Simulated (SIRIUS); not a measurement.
The system is TiP.

```
CELL_PARAMETERS angstrom
0.00000 2.77530 2.77530
2.77530 0.00000 2.77530
2.77530 2.77530 0.00000
ATOMIC_POSITIONS crystal
Ti 0.50000 0.50000 0.50000
P 0.25000 0.25000 0.25000
```

The cell was built by a generator and needn't be a form met in nature.

Base run:

```yaml
Program: SIRIUS 7.10.0
Functional: PBE
Potentials_or_basis: PseudoDojo 0.4.1 PBE standard (scalar relativistic)
Cutoff: 1152 eV
Density_cutoff: 4606 eV
k_mesh: 8 × 8 × 8
Occupations: fermi-dirac, width 0.05 eV
Spin: no spin polarisation
Hubbard_terms: Ti d U = 8 eV
```

Its results: band gap on the k mesh none (metal or under the smearing width); pressure 7.9 GPa.

The run is repeated on the same cell with these changes: hubbard terms from Ti d U = 8 eV to Ti d U = 6 eV. What comes out?

Band gap on the k mesh none (metal or under the smearing width); pressure 6.0 GPa.

Caveats: U without spin polarisation on a metal has little footing; the U is typed as a test and isn't derived for this compound.

Time and hardware: of two timed runs behind this (PBE+U single point; inputs of 2 atoms), the shorter took 66 s of wall time and the longer 68 s, on one thread of Arm Neoverse V1. The hosts were shared with other jobs, which can slow a run.
